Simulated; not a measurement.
**Trial structures of Li3H2: starts and ends**

The calculation used an electronic-structure code, DFT PBE, scalar-relativistic, plane waves, PAW. All cells share a 420 eV cutoff and Γ-centred k meshes spaced about 0.3 Å⁻¹ or finer (0.25 for metals, 2π included). No spin polarisation in the final relaxations.

Each guess was relaxed in cell and atoms at zero pressure, within the symmetry of its start. Temperature and zero-point effects are left out. Coordination counts H atoms around Li (those within 1.25 times the shortest such distance or 1.15 times the sum of covalent radii, 1.27 where that leaves under three; a plus sign parts nearer from farther groups; a slash parts the counts of unlike sites).

| guess | made from | start group | V start (Å³/atom) | end group | V end (Å³/atom) | coordination at the end | gap on mesh (eV) | E over the lowest end (meV/atom) |
| --- | --- | --- | --- | --- | --- | --- | --- | --- |
| 1 | Er2Si3 type | Pmm2 | 10.7 | Pmm2 | 10.6 | Li 2/4/6 | 0 | 69 |
| 2 | random cell | Cmce | 9.6 | ? | ? | ? | ? | ? |
| 3 | Ho3Ni2 type | C2/m | 11.4 | C2/m | 11.6 | Li 2/3/5 | 0 | 21 |
| 4 | random cell | P3 | 11.7 | P-62m | 10.6 | Li 4 | 0 | 35 |
| 5 | B2O3 type | Cmc2_1 | 8.6 | Cmc2_1 | 12.7 | Li 2/3 | 0 | 31 |
| 6 | random cell | P1 | 11.8 | Immm | 10.2 | Li 2+2/4 | 0 | 0 |

Guess 2 as it starts:

```
Li H
1.0
     3.40289   -2.66767    0.00000
     3.40289    2.66767    0.00000
     0.00000    0.00000    5.26900
Li H
6 4
Direct
  0.28457 0.21543 0.25000
  0.21543 0.28457 0.75000
  0.71543 0.78457 0.75000
  0.78457 0.71543 0.25000
  0.50000 0.50000 0.00000
  0.00000 0.00000 0.50000
  0.88484 0.88484 0.00000
  0.61516 0.61516 0.50000
  0.11516 0.11516 0.00000
  0.38484 0.38484 0.50000
```

Q: Predict the end of this guess and its energy over the lowest end.

A: It ends in space group I4/mmm (No. 139), with a = 3.648 Å, c = 9.503 Å, 12.6 Å³/atom and no gap. It lies 47 meV/atom over the lowest end, above guess 4 and below guess 1. Counting H atoms around Li, this end has Li 2/4 and the lowest (guess 6) has Li 2+2/4.

```cif
data_structure
_symmetry_space_group_name_H-M 'I4/mmm'
_symmetry_Int_Tables_number 139
_cell_length_a 3.6480
_cell_length_b 3.6480
_cell_length_c 9.5032
_cell_angle_alpha 90.000
_cell_angle_beta 90.000
_cell_angle_gamma 90.000
_cell_volume 126.47
loop_
_atom_site_label
_atom_site_type_symbol
_atom_site_symmetry_multiplicity
_atom_site_Wyckoff_symbol
_atom_site_fract_x
_atom_site_fract_y
_atom_site_fract_z
_atom_site_occupancy
Li1 Li 4 d 0.50000 0.00000 0.25000 1
Li2 Li 2 b 0.50000 0.50000 0.00000 1
H1 H 4 e 0.00000 0.00000 0.30537 1
```

Formation energies are uncorrected and refer to the elements' standard structures at the same level (H₂ as a molecule).

Q: Is the lowest end bound against the elements?

A: Yes: its formation energy is −0.28 eV/atom. A negative formation energy is needed for stability but isn't enough: competing phases decide.

The k mesh leaves some 4 meV/atom of noise in the energy of each metallic cell. A magnetic state wasn't ruled out in cells without spin, among them Immm, P-62m, I4/mmm, Pmm2. With hydrogen, zero-point motion can shift formation energies by some tens of meV/atom. With atoms moved at random, C2/m (by 43 meV/atom) fell into a lower structure; Cmc2_1 came back. Without a clear test, and held by symmetry: Immm, P-62m, I4/mmm and Pmm2. A lower structure may well exist outside this small set. Some types were kept out of the candidates beforehand, so the set may lack a known form.

Cost: 12 of the runs behind this (PBE cell relaxation; inputs of 5 to 10 atoms) needed 8.2 to 65 s of wall time each (median 14 s), on one thread of Intel Xeon 6975P-C (Granite Rapids). Launch command: `dft run input.yaml --threads 1 --pin off --max-ram 2560MiB --backend cpu --events-out ev --progress --plain --runs-dir out`. The hosts were shared, so the times are rough. The program was a development build.
